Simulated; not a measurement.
Calculated with an electronic-structure code: BaS, settings compared

Input:

```yaml
crystal:
  lattice:
    - [-0.00365679, 3.35093301, 3.3601393]
    - [3.27946336, 0.07032394, 3.28615956]
    - [3.24141731, 3.23890723, 0.10836899]
  atoms:
    - { symbol: Ba, position: [0.98772, 0.011357, 0.991677] }
    - { symbol: S, position: [0.494213, 0.494701, 0.518323] }
kpoints:
  mp_grid: { grid: [5, 5, 5], shift: [0.0, 0.0, 0.0] }
magnetization:
  spin_polarized: false
scf:
  occupations: { method: fermi_dirac }
hamiltonian:
  pseudopotentials: { kind: paw }
  xc: r2scan
basis:
  ecutwfc: 500
output:
  forces: true
  stress: true
  eigenvalues: true
```

Launch command:

```bash
dft run input.yaml --threads 1 --pin off --max-ram 2560MiB --backend cpu --events-out ev --progress --plain --runs-dir out
```

Origin of the cell: a known structure type with other elements, at an estimated volume, so it need not be a known compound.

The smearing width isn't typed, so it takes its default of 0.1 eV.

Output of this run (shortened):

```
Pseudopotentials: kind: paw
Pseudopotential: Ba, paw, valence charge 10, recommended cutoff 500 eV (meta_gga), Ba.paw
Pseudopotential: S, paw, valence charge 6, recommended cutoff 500 eV (meta_gga), S.paw
Functional definition: r2SCAN
  exchange = r2scan_x(k0 = k0, k1 = k1, a1 = a1)
  correlation = r2scan_c
Crystal: 2 atoms, lattice volume = 69.467 Å³
Basis set: ecut = 500 eV, 1775 PW (Γ), exchange–correlation on 144×144×144 points (64 copies of the dense FFT grid, shifted against one another)
Bands: 12, of which v1, the nominal top of the filled ones, is band 8 counted from 1 (7 counted from 0)
Symmetry: 1 space group operations
Space group: P1 (ITA 1), of the structure as read, at distance tolerance 4.1e-5 Å
[… 7 lines left out …]
Initial density: superposition of atomic densities (neutral atoms: chi_scale 0, normalization atom), corrected by the library's trained network
Functional: x = r2scan, c = r2scan; τ floored in thin density (d = 2e-4 eV/Å³)
SCF iter   1: F=—  HF=-6875.040616 eV  Δρ=3.88e-3  dr2=1.13e-2  dr2_τ=4.65e-3
SCF iter   2: F=—  HF=-6875.086459 eV  Δρ=1.81e-3  dr2=1.39e-3  dr2_τ=1.80e-4
SCF iter   3: F=—  HF=-6875.086599 eV  Δρ=6.50e-4  dr2=3.18e-4  dr2_τ=3.61e-5
SCF iter   4: F=—  HF=-6875.086599 eV  Δρ=2.26e-4  dr2=1.99e-5  dr2_τ=1.95e-6
SCF iter   5: F=—  HF=-6875.086612 eV  Δρ=3.49e-5  dr2=6.13e-7  dr2_τ=3.65e-8
SCF iter   6: F=-6875.086613 eV  HF=-6875.086613 eV  Δρ=5.98e-6  dr2=1.82e-8  dr2_τ=8.29e-10
SCF 1 converged in 6 iterations: F = -6875.086613 eV  dr2 = 1.82e-8
SCF converged after 6 iterations
Free energy (F): -6875.086613 eV
Harris-Foulkes:  -6875.086613 eV  (|F-HF|=3.39e-8)
Internal energy: -6875.086613 eV  (E = F + TS)
E sigma→0 (E₀):  -6875.086613 eV
Entropy (-TS):   -0.000000 eV (-0.000 meV/atom)
Fermi energy:    6.398565 eV
--- Per-component energies (eV) ---
  E_band       = -69.633217
  E_kinetic    = 274.697804
  E_local      = -424.971953  (includes V_loc(G=0)·N_el)
  E_nonlocal   = 83.533297
  E_hartree    = 134.358790
  E_xc         = -249.654575
  E_vxc        = -243.086633  (∫ρ·V_xc dr)
  E_paw        = -5860.959194  (= ΣΔE_a)
  E_vpaw       = -40.251358  (= ΣTr[D̂ρ^β])
  E_aug_tail   = 0.000000  (compensation charges beyond the density's cutoff)
  E_vtau       = 11.728573  (kinetic-family band-sum trace: ∫τ·v_τ [+ j·A + Jᵃ·Aᵃ] dr)
  E_ewald      = -832.051431
  E_core_change = -0.039351  (= ΣΔE_core)
  E_smearing   = -0.000000  (= −TS)
  Σ components = -6875.086613   (vs F -6875.086613, Δ=0.00e0)
--- Forces (eV/Å), atoms counted from 1 ---
  atom   1  Ba     0.049148     0.179168    -0.041288
  atom   2  S     -0.049145    -0.179143     0.041277
  max |Σ_I F_I| component: 2.50e-5 eV/Å
--- Stress (GPa, compression-positive) ---
       -1.938318       0.201287      -0.164504
        0.201287      -1.479403      -1.069381
       -0.164504      -1.069381      -2.005015
  P = ⅓ Tr σ = -1.8076 GPa (-18.076 kbar)
```

The same input was run again with these changes:

1. `kpoints.mp_grid.grid` [5, 5, 5] → [6, 6, 6]; `scf.eigensolver.kind` default → davidson
2. `scf.eigensolver.kind` default → davidson; `scf.mixing.preconditioner` default → local_kerker; `hamiltonian.xc` r2scan → lda
3. `scf.convergence.dr2_threshold` default → 1.0e-06
4. `scf.convergence.dr2_threshold` default → 1.0e-09

```json
{"run": "base", "end": "converged", "SCF iterations": "6", "P (GPa)": "-1.81", "max force component (eV/Å)": "0.179", "moment (μB)": "–", "ΔE(σ→0) (meV/atom)": "0"}
{"run": "1", "end": "converged", "SCF iterations": "6", "P (GPa)": "-1.81", "max force component (eV/Å)": "0.180", "moment (μB)": "–", "ΔE(σ→0) (meV/atom)": "-0.15"}
{"run": "2", "end": "converged", "SCF iterations": "10", "P (GPa)": "-4.57", "max force component (eV/Å)": "0.129", "moment (μB)": "–", "ΔE(σ→0) (meV/atom)": "–"}
{"run": "3", "end": "converged", "SCF iterations": "6", "P (GPa)": "-1.81", "max force component (eV/Å)": "0.179", "moment (μB)": "–", "ΔE(σ→0) (meV/atom)": "0.00"}
{"run": "4", "end": "converged", "SCF iterations": "8", "P (GPa)": "-1.81", "max force component (eV/Å)": "0.179", "moment (μB)": "–", "ΔE(σ→0) (meV/atom)": "0.00"}
```

Energies are compared only where functional, datasets, charge and starting cell are the same.

Run 3: the SCF threshold is loose for forces.

The base run took 18 s on 1 thread of Arm Neoverse V1, with other jobs on the host, peak memory 0.57 GiB, from the program's own first density.
